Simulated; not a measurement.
Consider a crystal of Be3CdSe4 in space group Pmn2_1 (No. 31), with Be on 2a and 4b; Cd on 2a; Se on 2a, 4b and 2a. This trial cell of Be3CdSe4 was written down by chemical analogy.

All numbers below come from an electronic-structure code, DFT PBE, scalar-relativistic, plane waves, PAW. Cutoff 420 eV, Γ-centred mesh, Gaussian smearing, no spin polarisation.

Formation energies are uncorrected and refer to the elements' standard structures at the same level.

Question: Which cell and coordinates does it relax to?

Answer:

Space group Pmn2_1 (No. 31). a = 7.670 Å, b = 6.605 Å, c = 6.291 Å, α = 90.00°, β = 90.00°, γ = 90.00°
| atom | site | symmetry | x | y | z |
| --- | --- | --- | --- | --- | --- |
| Be | 2a | m.. | 0.0000 | 0.1828 | 0.4976 |
| Be | 4b | 1 | 0.2493 | 0.6615 | 0.4972 |
| Cd | 2a | m.. | 0.5000 | 0.1622 | 0.5031 |
| Se | 2a | m.. | 0.0000 | 0.2123 | 0.8567 |
| Se | 4b | 1 | 0.2763 | 0.6488 | 0.8561 |
| Se | 2a | m.. | 0.0000 | 0.8449 | 0.4211 |

Be on a site of symmetry m is surrounded by 4 Se at 2.23–2.28 Å; around Be on a site of symmetry 1 lie 4 Se at 2.24–2.31 Å; around Cd lie 4 Se at 2.63–2.64 Å; Se on a site of symmetry m has 3 Be at 2.27 Å and 1 Cd at 2.64 Å; 2 more sites not described. Another local minimum with the same sites may exist.

Question: And its energy and gap?

Answer: The formation energy is −0.711 eV/atom. The gap on the 4×4×4 mesh of the 16-atom cell is 2.50 eV. It lies below the elements, which doesn't yet make it stable against other compounds or structures.

The last run used Gaussian smearing of 0.02 eV. Kohn–Sham gaps at this level usually fall short of measured ones. The reference form of Se is held partly by dispersion forces, which this level lacks. A later test with randomly moved atoms came back to the same energy, though modes that don't fit the test's cell weren't probed.

Of two of the runs behind this (PBE cell relaxation; inputs of 16 atoms), the shorter needed 48 s of wall time and the longer 4.7 min, on one thread of Intel Xeon 6975P-C (Granite Rapids). Launch command: `dft run input.yaml --threads 1 --pin off --max-ram 2560MiB --backend cpu --events-out ev --progress --plain --runs-dir out`. The hosts were shared, and the program was a development build.
